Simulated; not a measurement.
# Structure optimisation: zirconium, omega (AlB2-type)

Method: DFT, PBE, plane waves (420 eV) with PAW, scalar-relativistic.

k-point mesh 7×7×10, Fermi-Dirac smearing 0.05 eV, starting moments 1.00 ×3 μB. Cell and atoms relax.

Starting structure:

```yaml
crystal:
  lattice:
    - [5.085992629, 0.0, 0.0]
    - [-2.5429963145, 4.4045988202, 0.0]
    - [0.0, 0.0, 3.1177134816]
  atoms:
    - { symbol: Zr, position: [0.0, 0.0, 0.0], spin: 1.0 }
    - { symbol: Zr, position: [0.3333333333, 0.6666666667, 0.5], spin: 1.0 }
    - { symbol: Zr, position: [0.6666666667, 0.3333333333, 0.5], spin: 1.0 }
hamiltonian:
  xc: pbe
  pseudopotentials:
    kind: paw
    paw:
      Zr: "pseudopotentials/Zr.paw"
basis:
  ecutwfc: 420
  fft_grid_basis: typed
kpoints:
  mp_grid: { grid: [7, 7, 10], shift: [0, 0, 0] }
magnetization:
  spin_polarized: true
scf:
  occupations: { method: fermi_dirac, width: 0.05 }
relax:
  max_steps: 60
  f_tol: 0.01
  cell: {}
output:
  write_density: true
  write_potential: true
  elf: true
  volumetric_format: npy
```

Problem. What cell does the relaxation end in?

Solution. P6/mmm with a = 5.042 Å, c = 3.148 Å (c/a = 0.624); 23.10 Å³ per atom against 23.28 at the start (-0.8 %).

Problem. How much energy does the relaxation gain?

Solution. 2.9 meV per atom.

Path of the relaxation (the plane waves are chosen anew near the end, which can shift the energy a little):

```csv
step,E − E(final) (meV/atom),V (Å³/atom),P (GPa),max force (eV/Å)
0,2.86,23.281,-0.67,0.000
1,1.34,22.963,0.58,0.000
2,-0.02,23.117,-0.05,0.000
3,-0.02,23.101,0.01,0.000
4,0.00,23.101,0.01,0.000
```

Problem. Which magnetic state does it end in?

Solution. non-magnetic.

Cost: a run of the PBE relaxation behind this (3 atoms in its input) took 32 s of wall time on 2 threads of Arm Neoverse V1, with a peak memory of 0.42 GiB. The command was `dft run input.yaml --threads 2 --pin off --max-ram 6144MiB --backend cpu --events-out ev --progress --plain --runs-dir out`. The host was shared, and the program was a development build.
